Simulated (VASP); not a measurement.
Here is a VASP 6.6.1 calculation.

INCAR

```
PREC = Accurate ; ENCUT = 520
EDIFF = 1E-7 ; ISMEAR = 0
SIGMA = 0.01 ; LREAL = F
LASPH = T ; NELM = 100
ALGO = Normal ; ISIF = 2
LWAVE = F ; LCHARG = F
GGA = PE ; NBANDS = 24
```

KPOINTS

```
regular mesh
0
Gamma
  1 1 1
```

The input POSCAR:

```
CF4
1.0
   12.0000000000      0.0000000000      0.0000000000
    0.0000000000     11.0000000000      0.0000000000
    0.0000000000      0.0000000000     11.0000000000
F C
4 1
Direct
    0.4174333300      0.4852545500      0.5919863600
    0.5847333300      0.4373818200      0.5402227300
    0.4496083300      0.4115000000      0.4141954500
    0.5046583300      0.5923181800      0.4586954500
    0.4891083300      0.4816181800      0.5012772700
```

Potentials or basis: VASP PAW PBE potentials, release 64 (F, C).

The run is started by

```console
$ cat potpaw_PBE.64/F/POTCAR potpaw_PBE.64/C/POTCAR > POTCAR
$ mpirun -np 1 vasp_gam > vasp.out
```

Problem. Predict the gap between the frontier levels.

Solution. 9.85 eV.

Problem. Estimate the largest force.

Solution. 1.517 eV/Å.

Forces in eV/Å, atoms in the order of the input:
```
F   -0.988  0.047  1.149
F    1.322 -0.559  0.492
F   -0.546 -0.886 -1.101
F    0.213  1.401 -0.538
C   -0.001 -0.003 -0.002
```

As with any semilocal functional, this PBE gap is likely too small.

Run time: the PBE single point behind this (5 atoms in its input) took 1.8 min (wall time) on one MPI rank of Intel Xeon Platinum 8488C (Sapphire Rapids). The host was shared with other jobs.
